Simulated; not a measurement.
## Two states of VF3

```
CELL_PARAMETERS angstrom
0.00000 3.81701 3.81701
3.81701 0.00000 3.81701
3.81701 3.81701 0.00000
ATOMIC_POSITIONS crystal
V 0.00000 0.00000 0.00000
V 0.50000 0.50000 0.50000
F 0.75000 0.25000 0.25000
F 0.25000 0.75000 0.75000
F 0.25000 0.75000 0.25000
F 0.75000 0.25000 0.75000
F 0.25000 0.25000 0.75000
F 0.75000 0.75000 0.25000
```

Single point with r2SCAN. Cutoff 500 eV, PAW datasets, 5×5×5 Γ-centred k mesh, fermi-dirac filling (width 0.0163 eV).

State A: V1 up, V2 down (collinear spin). State B: V1 up, V2 up (collinear spin).

Question: Which state is lower, and how do they differ?

Answer: State B is lower by 2.1 meV an atom at zero smearing.

```csv
state,free energy (meV/atom),largest moment in a small sphere (μB),net moment (μB/cell),gap on mesh (eV),pressure (GPa),largest force (eV/Å)
A,2.1,1.47,0.00,0.76,4.2,0.01
B,0.0,1.52,4.00,0.21,4.0,0.52
```

Origin: a known structure type with other elements, at an estimated volume, so it need not be a known compound. Caveats: the state breaks the symmetry of the cell; an odd or shifted mesh can miss the band edges, so this level's true gap may be smaller.

Of two timed runs behind this (inputs of 8 atoms), the shorter needed 3.8 min of wall time and the longer 5.9 min, on one thread (processor not recorded). The program was a development build.
